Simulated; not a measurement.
## G0W0 run on Li2O (Fm-3m)

The calculation used G0W0@PBE, plasmon-pole screening, hard PAW set made for 700 eV-dev.

Input:

```json
{
 "crystal": {"lattice": [[0.0, 2.22915, 2.22915], [2.22915, 0.0, 2.22915], [2.22915, 2.22915, 0.0]], "atoms": [{"symbol": "O", "position": [0.0, 0.0, 0.0]}, {"symbol": "Li", "position": [0.25, 0.25, 0.25]}, {"symbol": "Li", "position": [0.75, 0.75, 0.75]}]},
 "basis": {"precision": "f64", "xc_grid": 2, "ecutwfc": 700, "ecutrho_ratio": 4},
 "kpoints": {"mp_grid": {"grid": [4, 4, 4], "shift": [0, 0, 0]}},
 "hamiltonian": {"xc": "pbe", "dispersion": "none", "pseudopotentials": {"kind": "paw", "paw": {"Li": "pseudopotentials/Li.paw", "O": "pseudopotentials/O.paw"}}},
 "magnetization": {"spin_polarized": false},
 "scf": {"lower_state_search": "off", "max_iter": 200, "occupations": {"method": "fixed"}, "convergence": {"dr2_threshold": "1e-10 eV"}},
 "output": {},
 "gw": {"n_empty_bands": 143, "ecut_chi": 200, "qp_bands": ["v1", "c1"]}
}
```

Linearised quasiparticle energies, zero at the top filled Kohn-Sham level among these points. VB is the top filled band, CB the lowest empty one. Points in brackets are given in fractions of the reciprocal vectors.

| k | band | ε_KS (eV) | Σx − Vxc (eV) | Σc (eV) | Z | ε_QP (eV) |
| --- | --- | --- | --- | --- | --- | --- |
| Γ | VB | 0.00 | -5.59 | 3.64 | 0.80 | -1.56 |
| Γ | CB | 6.09 | 4.76 | -3.61 | 0.85 | 7.07 |
| (0, -0.5, -0.5) | CB | 5.19 | 4.43 | -3.52 | 0.86 | 5.98 |

The gap (from Γ to k = (0, -0.5, -0.5)) opens from 5.19 eV to 7.53 eV.

Electronic (ion-clamped) dielectric constant on this mesh, from the head of the inverse dielectric matrix: 2.8.

The cell is a model at fixed atoms and needn't be the relaxed known crystal. The mesh is coarse, so these are values at the stated settings, not converged ones. Band sums or response are cut, so the gap isn't at its basis limit. The gap is read on the mesh, and the crystal's band edges can lie off it.
